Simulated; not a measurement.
The calculation used DFT PBE, scalar-relativistic, plane waves, PAW. All cells share a 420 eV cutoff and Γ-centred k meshes spaced at most about 0.3 Å⁻¹ (about 0.25 or finer for metals, 2π included). Collinear spin in cells that started with moments and kept them past the coarse steps, no spin elsewhere.

All energies are static (0 K, no zero-point motion).

Compare these two cells of TiRuO4, each relaxed at this level.

A. (site moments Ru 0.9; O 0.1 (×2) μB)

```xyz
6
Lattice="-1.9288 1.9288 4.8202 1.9288 -1.9288 4.8202 1.9288 1.9288 -4.8202" Properties=species:S:1:pos:R:3 pbc="T T T"
Ti    0.0000    1.9288    2.4101
Ru    0.0000    0.0000    0.0000
O     0.0000    0.0000    2.0198
O     0.0000    1.9288    4.4154
O     0.0000    1.9288    0.4047
O     0.0000    0.0000    7.6206
```

B. (site moments Ru -0.8; O -0.1 (×2) μB)

```xyz
6
Lattice="3.2732 -3.3307 0.0000 3.2732 3.3307 0.0000 0.0000 0.0000 2.9686" Properties=species:S:1:pos:R:3 pbc="T T T"
Ti    3.2732    0.0000    0.0000
Ru    0.0000    0.0000    1.4843
O     2.0000    0.0000    1.4843
O     3.2732    2.0083    0.0000
O     3.2732   -2.0083    0.0000
O     4.5464    0.0000    1.4843
```

Question: Which form is favoured at zero pressure, and by what margin per atom?

Answer: B is lower, by 66 meV/atom. A has Ti and Ru ordered on anatase sites, space group I-4m2 (No. 119), 12.0 Å³/atom and no gap on its mesh; B has Ti and Ru ordered on rutile sites, space group Cmmm (No. 65), 10.8 Å³/atom and no gap. Counting O atoms around Ru and Ti (those within 1.25 times the shortest such distance or 1.15 times the sum of covalent radii, 1.27 where that leaves under three), A and B both have Ti 6, Ru 6. The denser one is the lower, and pressure would at first widen the difference. Both come from invented guesses.

The magnetic state reached may not be the lowest. Cells relaxed within their symmetry can be saddle points. Some candidate types were left out of the draw beforehand, so a known form may be missing.

Of two of the runs behind this (PBE cell relaxation; inputs of 6 atoms), the shorter took 12 min of wall time and the longer 16 min, on one thread of Intel Xeon at 2.5 GHz (Skylake/Cascade Lake). Launch command: `dft run input.yaml --threads 1 --pin off --max-ram 2560MiB --backend cpu --events-out ev --progress --plain --runs-dir out`. The hosts were shared, and the program was a development build.
